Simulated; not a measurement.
Level of theory: DFT PBE, scalar-relativistic, plane waves, PAW. Settings: cutoff 420 eV, Γ-centred meshes spaced at most about 0.3 Å⁻¹, and about 0.25 Å⁻¹ or finer for metals (2π included), Gaussian smearing. No spin polarisation.

All energies are static (0 K, no zero-point motion).

Question: Order these relaxed structures of Li3Ta2O by energy, lowest first, with the energy over the lowest of them.
A.

```
Li Ta O
1.0
     2.82273    0.00000    0.00000
    -1.41137    2.44456    0.00000
     0.00000    0.00000   13.16418
Li Ta O
3 2 1
Direct
  0.00000 0.00000 0.50000
  0.33333 0.66667 0.06714
  0.66667 0.33333 0.93286
  0.33333 0.66667 0.69882
  0.66667 0.33333 0.30118
  0.00000 0.00000 0.00000
```

B.

```
Li Ta O
1.0
     4.11527    0.00000    0.00000
     0.00000    4.11527    0.00000
     0.00000    0.00000    6.24178
Li Ta O
3 2 1
Cartesian
  0.0000 0.0000 1.9436
  0.0000 0.0000 4.2981
  2.0576 2.0576 3.1209
  2.0576 0.0000 0.0000
  0.0000 2.0576 0.0000
  2.0576 2.0576 0.0000
```

C.

```
Li Ta O
1.0
     2.45571    1.41781    3.66733
    -2.45571    1.41781    3.66733
     0.00000   -2.83561    3.66733
Li Ta O
3 2 1
Direct
  0.50000 0.50000 0.00000
  0.00000 0.50000 0.50000
  0.50000 0.00000 0.50000
  0.12005 0.12005 0.12005
  0.87995 0.87995 0.87995
  0.50000 0.50000 0.50000
```

D.

```
Li Ta O
1.0
     2.77897    0.00000    0.00000
     0.00000    2.77897    0.00000
     0.00000    0.00000   10.79788
Li Ta O
3 2 1
Direct
  0.50000 0.50000 0.00000
  0.00000 0.50000 0.39948
  0.50000 0.00000 0.60052
  0.00000 0.50000 0.80655
  0.50000 0.00000 0.19345
  0.00000 0.00000 0.00000
```

Answer: A (0 meV/atom), B (169 meV/atom), D (201 meV/atom), C (478 meV/atom). Forms: A P-3m1; B P4/mmm; D P-4m2; C R-3m. Counting Li or Ta atoms around O (for each partner element, those within 1.25 times its shortest distance or 1.15 times the sum of covalent radii, where it is the nearest in units of that sum or under 1.3; the shortest distance is added where it exceeds 1.18 times the sum of covalent radii): A has O 6; B has O 4; D has O 8; C has O 12 from 2.3 Å. All come from invented guesses.

These runs have no spin–orbit coupling, which can matter for Ta. A magnetic state wasn't ruled out in cells without spin, among them P-3m1, P4/mmm, P-4m2, R-3m. Cells relaxed within their symmetry can be saddle points. Some candidate types were left out of the draw beforehand, so a known form may be missing.
